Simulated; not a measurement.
This run works on a generated trial structure, not on a known crystal.

Input and command of a plane-wave DFT calculation:

```yaml
crystal:
  lattice:
    - [4.6664723617, 0.0138599232, 0.0239182243]
    - [-0.0131276676, 5.28084225, 0.001147988]
    - [-0.0433436991, -0.0032600725, 9.7067693838]
  atoms:
    - { symbol: Tl, position: [0.5000026583, 0.7622909393, 0.8470477639] }
    - { symbol: Tl, position: [0.9999841397, 0.7377541309, 0.3475676651] }
    - { symbol: Tl, position: [-0.0004000791, 0.2104502685, 0.6738000608] }
    - { symbol: Tl, position: [0.500145256, 0.2895427575, 0.1742682312] }
    - { symbol: S, position: [0.4997535941, 0.0415711088, 0.4633412377] }
    - { symbol: S, position: [1.0007706857, 0.0730027908, 0.0152370006] }
    - { symbol: S, position: [0.4995219788, 0.426958013, 0.5153176976] }
    - { symbol: S, position: [1.0002217665, 0.4584299912, 0.9634203433] }
basis:
  ecutwfc: 420
kpoints:
  mp_grid: { grid: [6, 6, 4] }
hamiltonian:
  xc: pbe
scf:
  occupations: { method: gaussian, width: 0.02 }
output:
  forces: true
  stress: true
  eigenvalues: true
relax:
  adjacent_minimum: "off"
  f_tol: 0.01
  max_steps: 30
  cell: { stress_tol: 0.1, fix: [volume] }
```

```bash
dft run input.yaml --threads 1 --pin off --max-ram 2560MiB --backend cpu --events-out ev --progress --plain --runs-dir out
```

Processor: Intel(R) Xeon(R) Processor @ 2.70GHz, 1 thread, on a host shared with other jobs.

**Question.** Estimate time, memory and problem size.

**Answer.** About 4.8 min, peak memory 0.84 GiB. It solves 46 bands at 76 k points (after reduction by symmetry) with about 4659 plane waves, in 27 SCF iterations over 5 ionic steps.
